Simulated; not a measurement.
All numbers below come from DFT PBE, scalar-relativistic, plane waves, PAW. All cells share a 420 eV cutoff and Γ-centred k meshes spaced at most about 0.3 Å⁻¹ (about 0.25 or finer for metals, 2π included). No spin polarisation in the final relaxations.

All energies are static (0 K, no zero-point motion).

Compare these two cells of MgCdS, each relaxed at this level.

A. Space group P4/nmm (No. 129), tetragonal, a = 3.822 Å, c = 9.096 Å. Around Mg lie 1 S at 2.52 Å, 4 S at 2.71 Å, 4 Mg at 3.57 Å, 4 Mg at 3.82 Å and 4 Cd at 3.88 Å; Cd has 4 Cd at 2.70 Å; around S lie 1 Mg at 2.52 Å and 4 Mg at 2.71 Å.

B. Space group P6_3/mmc (No. 194), hexagonal, a = 4.089 Å, c = 13.286 Å. Around Mg lie 3 S at 2.36 Å, 6 Cd at 4.07 Å and 6 Mg at 4.09 Å; around Cd lie 6 Mg at 4.07 Å, 6 S at 4.07 Å and 6 Cd at 4.09 Å (long against covalent radii, as for large ions); S has 3 Mg at 2.36 Å, 6 Cd at 4.07 Å and 6 S at 4.09 Å.

Task: Which would you expect to be lower, and how large is the difference?

Result: A is lower, by 112 meV/atom. A has space group P4/nmm (No. 129), 22.1 Å³/atom and no gap on its mesh; B has space group P6_3/mmc (No. 194), 32.1 Å³/atom and a gap of 0.93 eV. Counting S atoms around Cd and Mg (those within 1.25 times the shortest such distance or 1.15 times the sum of covalent radii, 1.27 where that leaves under three; the shortest distance is added where it exceeds 1.18 times the sum of covalent radii), A has Mg 5, Cd 4 from 3.7 Å and B has Mg 3, Cd 6 from 4.1 Å. Both come from invented guesses.

Weakly bound directions are ill-defined at this level, which has no dispersion term (P6_3/mmc), and this can change margins and order among such cells. Kohn–Sham gaps at this level usually fall short of measured ones. Cells relaxed within their symmetry can be saddle points.

Of two of the runs behind this (PBE cell relaxation; inputs of 6 atoms), the shorter needed 55 s of wall time and the longer 3.4 min, on one thread of Intel Xeon Platinum 8259CL (Skylake/Cascade Lake). Launch command: `dft run input.yaml --threads 1 --pin off --max-ram 2560MiB --backend cpu --events-out ev --progress --plain --runs-dir out`. The hosts were shared, so the times are rough. The program was a development build.
